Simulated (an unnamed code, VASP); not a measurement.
## One calculation of C, two programs

```
C
1.0
     2.39288    0.00000    0.00000
    -1.19644    2.07229    0.00000
     0.00000    0.00000    2.23584
C
1
Cartesian
  0.0000 0.0000 0.0000
```

Alike in both runs: task relaxation of cell and atoms; functional PBE; k mesh 9 × 9 × 8; occupations gaussian, width 0.1 eV; no spin polarisation.

|  | VASP | unnamed code |
| --- | --- | --- |
| version | VASP 6.6.1 | unnamed code |
| potentials or method | VASP PAW PBE potentials, release 64 (C) | scalar-relativistic, plane waves, PAW |
| plane-wave cutoff (eV) | 600 | 420 |
| valence electrons in the cell | 4 | 4 |

VASP gave:

* gap on the k mesh at the Fermi level, each at its own relaxed structure (eV): none
* relaxed volume (Å³/atom): 5.57
* relaxed cell length with the largest relative difference (Å): 2.015
* energy change over the relaxation (meV/atom): -1782

**Question.** Which values does the unnamed code return?

**Answer.** gap on the k mesh at the Fermi level, each at its own relaxed structure (eV): none; relaxed volume (Å³/atom): 5.57; relaxed cell length with the largest relative difference (Å): 2.014; energy change over the relaxation (meV/atom): -1779.

A gap of «none» marks a metal or a gap that the smearing closes.

Caveats: the volume moved by over 15 % (VASP).
